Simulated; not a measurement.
SrZrO3, cubic perovskite, relaxed with r2SCAN: space group Pm-3m (No. 221), cubic; conventional cell a = 4.148 Å, 14.27 Å³ an atom. Around Sr lie 12 O at 2.93 Å; around Zr lie 6 O at 2.07 Å; around O lie 2 Zr at 2.07 Å and 4 Sr at 2.93 Å. The cell was then strained (x, y and z are the cube axes), with the atoms relaxed again; stress is positive in compression. The values are computed, spin-unpolarised, and not measurements.

- Uniaxial +1.5 % along x, other directions held: r2SCAN's stress changes by -4.73 GPa along the strain and -1.14 GPa across it.
- Isotropic -1.0 % on every length: the pressure changes by +5.34 GPa, and the HSE06 gap (R → Γ) goes from 4.861 to 4.938 eV.

Task: Estimate C₁₁, C₁₂ and the bulk modulus from the uniaxial step.

Result: With compression positive, C₁₁ ≈ −Δσ∥/ε = (+4.73)/(+0.0150) = 315 GPa and C₁₂ ≈ (+1.14)/(+0.0150) = 76 GPa; B = (C₁₁ + 2C₁₂)/3 = 156 GPa. A one-sided step carries third-order terms: it reads low by some per cent.

Task: What bulk modulus does the isotropic step give?

Result: Δ ln V = 3 ln(0.9900) = -0.0302, so B ≈ −ΔP/Δ ln V = 177 GPa, against 156 GPa from C₁₁ and C₁₂; one-sided steps of finite size carry third-order terms.

Task: Give the volume deformation potential of that gap and its pressure coefficient.

Result: a_V = ΔE_g/Δ ln V = (+0.077)/(-0.0302) = -2.55 eV; dE_g/dP = −a_V/B = +14 meV/GPa, with HSE06's gap and r2SCAN's modulus.

The meshes of the hybrids are coarse, so their gaps aren't converged to the digits shown.

Wall-clock times with 5 atoms in the input: r2SCAN single point (3 runs), 2.2 to 8.4 s each on 2 threads; HSE06 single point (2 runs), 13 to 49 s each on 2 threads, plus one NVIDIA H100 GPU for one of the runs. They ran on 2 threads of AMD EPYC 7R13 (Zen 3) or Arm Neoverse V1, plus one NVIDIA H100 GPU for one of the runs. The times give a sense of scale, and aren't a controlled comparison. The hosts were shared, and the program was a development build.
